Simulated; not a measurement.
# Zn2SeS: stable or not

The cell was found from a structure generator's guess, not taken from experiment.

Computed with DFT PBE, scalar-relativistic, plane waves, PAW. Plane waves to 420 eV, a 12×12×2 mesh through Γ for the 8-atom cell and 0.02 eV Gaussian smearing; no spin polarisation.

```xyz
8
Lattice="3.9495 0.0000 0.0000 -1.9748 3.4204 0.0000 0.0000 0.0000 12.9326" Properties=species:S:1:pos:R:3 pbc="T T T"
Zn    0.0000    0.0000    0.1396
Zn    0.0000    0.0000    6.3313
Zn    0.0000    2.2802    3.2334
Zn    1.9748    1.1401    9.7029
Se    0.0000    0.0000    8.8130
Se    1.9748    1.1401   12.1803
S     0.0000    0.0000    2.4944
S     0.0000    2.2802    5.6024
```

Formation energies are uncorrected and refer to the elements' standard structures at the same level.

Q: These tests were run: energy against the elements; random kick, then relaxation without symmetry; phonons on a 2×2×1 q mesh. What do they show?

A:

```csv
test,result
energy against the elements,−0.754 eV/atom
"random kick, then relaxation without symmetry",returns
phonons on a 2×2×1 q mesh,no imaginary mode on the mesh
```

It fails none of these tests. Other phases of the system weren't compared here, so this isn't yet thermodynamic stability.

The reference forms of S and Se are held partly by dispersion forces, which this level lacks. The kick test ran on a coarse mesh. The run for the phonons used a 12×12×2 k mesh.

Wall-clock times, where recorded: PBE single point (8 atoms), 6.2 s; PBE cell relaxation (8 atoms), 28 s; PBE phonon run, 26 min. They ran on 4 threads of AMD EPYC 7R43 (Zen 3). Launch command: `dft run input.yaml --threads 4 --pin off --max-ram 8192MiB --backend cpu --events-out ev --progress --plain --runs-dir out`. The times give a sense of scale, and aren't a controlled comparison. The hosts were shared, so the times are rough. The program was a development build.
